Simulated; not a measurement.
# GdBi (zincblende structure)

Computed with an electronic-structure code (plane waves, PAW, 420 eV cutoff): PBE+U (U_eff = 6 eV on Gd 4f), scalar-relativistic, collinear spin, Γ-centred 6×6×3 mesh, 0.05 eV Gaussian smearing; PAW files: the program's generated set soft_2.

```cif
data_structure
_symmetry_space_group_name_H-M 'P 1'
_symmetry_Int_Tables_number 1
_cell_length_a 5.0581
_cell_length_b 8.7610
_cell_length_c 10.1163
_cell_angle_alpha 30.000
_cell_angle_beta 60.000
_cell_angle_gamma 54.736
_cell_volume 183.02
loop_
_atom_site_label
_atom_site_type_symbol
_atom_site_fract_x
_atom_site_fract_y
_atom_site_fract_z
_atom_site_occupancy
Gd1 Gd 0.00000 0.00000 0.00000 1
Bi1 Bi 0.25000 0.25000 0.00000 1
Gd2 Gd 0.00000 0.00000 0.50000 1
Bi2 Bi 0.25000 0.25000 0.50000 1
```

This is a trial structure: such lanthanide and actinide compounds mostly take the rock-salt structure.

Magnetic state: antiferromagnetic, site spin moments Gd 7.13, -7.13 μB.

The cell above was scaled in volume, and shape and atoms were relaxed at each volume within its symmetry. Energies are counted from the cell above.

The cell is relaxed to zero pressure at this level.

| V (Å³/atom) | ΔE (meV/atom) | P (GPa) | gap on the mesh (eV) | largest moment (μB) |
| --- | --- | --- | --- | --- |
| 43.24 | 15.4 | 2.1 | 1.13 | 7.12 |
| 43.92 | 7.9 | 1.4 | 1.15 | 7.13 |
| 44.84 | 1.9 | 0.7 | 1.17 | 7.13 |
| 45.75 | 0.0 | 0.0 | 1.19 | 7.13 |
| 46.67 | 1.8 | -0.6 | 1.21 | 7.14 |
| 47.58 | 6.9 | -1.2 | 1.23 | 7.14 |
| 48.96 | 20.1 | -1.9 | 1.25 | 7.15 |
| 50.33 | 39.1 | -2.5 | 1.27 | 7.16 |

(1) What do the points give for the equilibrium volume, the bulk modulus and its pressure derivative (third-order Birch–Murnaghan)?

Answer:

(1) V0 = 45.76 Å³/atom, B0 = 32 GPa, B0′ = 4.1.

B0·V0 = 32.3 GPa × 45.76 Å³ = 9.22 eV/atom sets the scale: near the minimum ΔE ≈ ½ B0 V0 x², with x = V/V0 − 1, and a pressure of 0.3 GPa squeezes the volume by about 1 %. At the ends of the curve: x = −5.5 % predicts 14.0 meV/atom and the run gives 15.4; x = +10.0 % predicts 46.0 meV/atom and the run gives 39.1. Compression costs more and expansion less than the parabola says, since the crystal stiffens as it shrinks; B0′ measures that.

These numbers lack spin–orbit coupling. The run wasn't fully tested for a lower electronic state. Site moments are of spin, integrated over atomic spheres.

Timing: 8 of the runs behind this (inputs of 4 atoms) took 24 s to 4.4 min of wall time each (median 27 s), on 2 threads of Intel Xeon Platinum 8488C (Sapphire Rapids). Launch command: `dft run input.yaml --threads 2 --pin off --max-ram 2662MiB --backend cpu --events-out ev --progress --plain --runs-dir out`. The hosts were shared, and the program was a development build.
